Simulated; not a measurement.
Level of theory: DFT PBE, scalar-relativistic, plane waves, PAW. All cells share a 420 eV cutoff and Γ-centred k meshes spaced at most about 0.3 Å⁻¹ (2π included). No spin polarisation in the final relaxations.

All energies are static (0 K, no zero-point motion). All come from trial cells, and lower structures may exist.

Question: Which of these relaxed structures of BeH2 is the lowest in energy?
1. Space group P6_122 (No. 178), hexagonal, a = 6.893 Å, c = 4.242 Å. Around Be lie 4 H at 1.42 Å; H on its first site is surrounded by 2 Be at 1.42 Å; H on its second site is surrounded by 2 Be at 1.42 Å.
2. Space group P2_1 (No. 4), monoclinic, a = 6.563 Å, b = 4.033 Å, c = 6.714 Å, β = 118.5°. Be on its first site is surrounded by 4 H at 1.42–1.43 Å; Be on its second site is surrounded by 4 H at 1.42–1.43 Å; Be on its third site is surrounded by 4 H at 1.43 Å; around H on its first site lie 2 Be at 1.43 Å; 5 more sites not described.

Answer: 2. It has space group P2_1 (No. 4); the next, 1, with space group P6_122 (No. 178), lies 12 meV/atom higher. Counting H atoms around Be (those within 1.25 times the shortest such distance or 1.15 times the sum of covalent radii), the lowest and the next both have Be 4.

With hydrogen, zero-point motion can shift such differences by 10 meV/atom or more. Cells relaxed within their symmetry can be saddle points. The P2_1 cell of BeH2 came from shaking the P6_122 one. The part of the Crystallography Open Database at hand lists BeH2 in space group No. 72, which no cell shown has. Some structure types and database cells were kept out of the candidates from the start, so a known form may be missing.

Of two of the runs behind this (PBE cell relaxation; inputs of 18 atoms), the shorter took 58 s of wall time and the longer 64 s, on one thread of Arm Neoverse V1. Launch command: `dft run input.yaml --threads 1 --pin off --max-ram 2560MiB --backend cpu --events-out ev --progress --plain --runs-dir out`. The hosts were shared, so the times are rough. The program was a development build.
